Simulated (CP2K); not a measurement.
TiMo:

```
Ti Mo
1.0
     3.16491    0.00000    0.00000
     0.00000    3.16491    0.00000
     0.00000    0.00000    3.16491
Ti Mo
1 1
Cartesian
  1.5825 1.5825 1.5825
  0.0000 0.0000 0.0000
```

The cell was built by a generator and needn't be a form met in nature.

Base run:

* Program: CP2K 2026.2
* Functional: PBE
* Potentials or basis: POTENTIAL_UZH Ti GTH-PBE-q12, Mo GTH-PBE-q14; TZVP-MOLOPT-PBE-GTH basis
* Density cutoff: 9184 eV
* k mesh: 8 × 8 × 8
* Occupations: fermi-dirac, width 0.05 eV
* Spin: no spin polarisation

Its results: band gap on the k mesh none (metal or under the smearing width); pressure 0.6 GPa.

Question: The run is repeated on the same cell with these changes: functional from PBE to PBEsol. What comes out?

Answer: Band gap on the k mesh none (metal or under the smearing width); pressure -5.4 GPa.

PBEsol binds more tightly than PBE, so the same cell stands under less pressure.

Caveats: the basis of atomic orbitals isn't converged, which shifts pressures, moduli and gaps; the potentials were made for another functional, which shifts forces and pressure (some runs).

Wall times with 2 atoms in the input: PBEsol single point, 45 s; PBE single point, 46 s. They ran on one thread of AMD EPYC 9R45 (Zen 5). Launch command: `OMP_NUM_THREADS=1 cp2k.psmp -i timo_scf.inp -o timo_scf.out`. Each time covers all that its run computed. The hosts were shared with other jobs, which can slow a run.
